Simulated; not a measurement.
Input and command of a plane-wave DFT calculation:

```yaml
crystal:
  lattice:
    - [3.6040364674, 0.0, 0.0]
    - [0.0, 3.0304386242, 0.0]
    - [-1.5962497875, 0.0, 8.2722898262]
  atoms:
    - { symbol: B, position: [0.0081006124, 0.5, 0.2330434478] }
    - { symbol: B, position: [0.2035481603, 0.5, 0.7658282415] }
    - { symbol: B, position: [0.4889438072, 0.5, 0.1707012016] }
    - { symbol: B, position: [0.0615029078, 0.0, 0.6881373478] }
    - { symbol: B, position: [0.7670432988, 0.0, 0.2513687083] }
    - { symbol: B, position: [0.4809033089, 0.5, 0.9578088389] }
    - { symbol: Cl, position: [0.8281012057, 0.0, 0.9250481338] }
    - { symbol: Cl, position: [0.661856699, 0.0, 0.5080640802] }
basis:
  ecutwfc: 420
kpoints:
  mp_grid: { grid: [6, 6, 2] }
hamiltonian:
  xc: pbe
scf:
  occupations: { method: gaussian, width: 0.1 }
  lower_state_search: "off"
output:
  forces: true
  stress: true
  eigenvalues: true
```

```bash
dft run input.yaml --threads 1 --pin off --max-ram 2560MiB --backend cpu --events-out ev --progress --plain --runs-dir out
```

Processor: Intel(R) Xeon(R) 6975P-C (Granite Rapids), 1 thread, on a host shared with other jobs.

How long does it run, and how much memory does it take?

About 3.1 s on 1 thread of Intel(R) Xeon(R) 6975P-C (Granite Rapids), on a shared host, peak memory 0.38 GiB. It solves 24 bands at 32 k points (the mesh reduced by the symmetry that the task leaves, which can be less than the crystal's) with about 1737 plane waves, in 8 SCF iterations.
